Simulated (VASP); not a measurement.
# Settings for C₂H₃F₃: constrained molecular dynamics

C₂H₃F₃, molecule in box, 8 atoms in the cell. PBE, constrained or biased molecular dynamics; PAW potentials C, F, H (PBE set). VASP 6.6.1.

Wanted: energy drift within 1 meV/atom/ps; energy fluctuation within 1 meV/atom.

Held coordinates: all bonds to hydrogen; Force field (from an earlier run): trained on the fly.

POSCAR:
```
H3C2F3
   1.00000000000000
     9.5000000000000000    0.0000000000000000    0.0000000000000000
     0.0000000000000000    9.0000000000000000    0.0000000000000000
     0.0000000000000000    0.0000000000000000    9.5000000000000000
  C               F               H
     2     3     3
Direct
     0.4210643865969265    0.4829922429616157    0.5563138247882727
     0.5524574329136912    0.4918993201850547    0.4690649031897819
     0.6705958598865034    0.4599206592022067    0.5459460730331551
     0.5501396277918761    0.3943976463040988    0.3584508030224941
     0.5719699754493057    0.6305632469177561    0.4130121185447852
     0.4279424508911375    0.5628397301098642    0.6432850650434127
     0.4100791484382581    0.3702583264284846    0.5987983403129138
     0.3295827080323063    0.5093510378909157    0.4904341220651915
```

## Time step (fs)

| Time step (fs) | Energy drift (meV/atom/ps) | Energy fluctuation (meV/atom) | Time (s) |
|---|---|---|---|
| 4 | 0.0 | 0.7 | 2.2 |
| 3 | 0.0 | 0.3 | 2.6 |
| 2 | 0.0 | 0.1 | 3.5 |
| 1.5 | 0.0 | 0.1 | 4.4 |
| 1 | 0.0 | 0.0 | 6.3 |
| 0.5 (reference) | 0.0 | 0.0 | 11 |

## Question

The rows run from the loosest to the tightest. For each series: choose the loosest value from which every tighter one stays within half of the tolerance.

## Answer

- Time step (fs): 3

## All choices together

| Input | Energy drift (meV/atom/ps) | Energy fluctuation (meV/atom) | Time (s) |
|---|---|---|---|
| no constraints at a long step (naive) | no result | no result | 0.8 |
| chosen settings | 0.0 | 0.3 | 2.6 |
| reference settings throughout | 0.0 | 0.0 | 11 |

The tolerance is met.

## The input

INCAR:
```
PREC = Normal
ENCUT = 400
ISYM = 0
ISMEAR = 0
SIGMA = 0.05
LWAVE = F
LCHARG = F
ML_LMLFF = T
ML_MODE = run
NWRITE = 0
IBRION = 0
ISIF = 2
TEBEG = 300
POTIM = 3.0
RANDOM_SEED = 100345 0 0
MDALGO = 1
ANDERSEN_PROB = 0.0
SHAKETOL = 1E-6
NSW = 3330
ML_OUTBLOCK = 10
```

KPOINTS:
```
k-points
0
Gamma
  1 1 1
```

ICONST:
```
R 1 7 0
R 1 8 0
R 1 6 0
```

Commands:
```
cat potpaw_PBE.64/C/POTCAR potpaw_PBE.64/F/POTCAR potpaw_PBE.64/H/POTCAR > POTCAR
cp ../ML_FF ML_FF
cp ../POSCAR.min POSCAR
mpirun -np 4 vasp_gam > vasp.out
```

Limits: ML_FF is the force field of an earlier training run on this subject; POSCAR.min is its relaxed minimum; no thermostat acts, so the chosen run averages 206 K and not 300 K; forces come from a force field fitted to DFT on this subject alone.

The chosen input took VASP 6.6.1 2.6 s on 4 cores (Intel Xeon 6975P-C (Granite Rapids)), a shared host.
